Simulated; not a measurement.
**Te$_{2}$Pd (Merenskyite) with and without relativity**

```xyz
3
Lattice="4.0982 0.0000 0.0000 -2.0491 3.5492 0.0000 0.0000 0.0000 5.2299" Properties=species:S:1:pos:R:3 pbc="T T T"
Te    0.0000    2.3661    1.3713
Te    2.0491    1.1831    3.8586
Pd    0.0000    0.0000    0.0000
```

The cell comes from a relaxation on PAW files under the same functional, begun from a database entry that needn't be the ground state.

All-electron LAPW under PBE, with a Γ-centred 10×10×7 k mesh, Fermi–Dirac smearing of 0.05 eV, no spin polarisation. The basis error target is 0.5 meV/atom. The same cell is solved at each level of relativity (Schrödinger's equation, the scalar-relativistic one, Dirac's), and each level may then relax the cell.

The elements are taken as Pd fcc, Te trigonal Te, each relaxed on PAW files under the same functional and computed by the same method as the compound; zero-point and thermal terms are left out. PBE lacks dispersion, which leaves layered or molecular solids underbound, be they references or the compound itself. Formation energies keep the scalar-relativistic cells of compound and elements, so at the other levels neither side is at rest.

```csv
level,P at the cell (GPa),gap (eV),ΔE(formation) at the fixed cells (eV/atom),relaxed V (Å³/atom)
scalar-relativistic,-0.01,0.00,-0.326,25.36
non-relativistic,?,0.00,?,25.58
with spin–orbit coupling,0.22,0.00,-0.319,–
```

Problem. What belongs in the row "non-relativistic", column "P at the cell (GPa)"?

Solution. 2.24.

Problem. What belongs in the row "non-relativistic", column "ΔE(formation) at the fixed cells (eV/atom)"?

Solution. -0.362.

Problem. Does scalar relativity shrink or swell this crystal?

Solution. It shrinks it by 0.9 % in volume against the non-relativistic cell.

Problem. How do the Löwdin populations move when relativity is switched off?

Solution. Pd 4d 9.20 → 9.26 electrons an atom. The projections hold only the shells that the free atoms fill, so charge of other character is partly counted to these shells and partly left out.

Timing: 5 timed runs behind this (inputs of 3 atoms) took 60 s to 9.9 min of wall time each (median 70 s), on one thread of Intel Xeon Platinum 8488C (Sapphire Rapids). Launch command: `dft run input.yaml --threads 1 --pin off --max-ram 3072MiB --backend cpu --events-out ev --progress --plain --runs-dir out`. The hosts were shared with other jobs. The program was a development build.
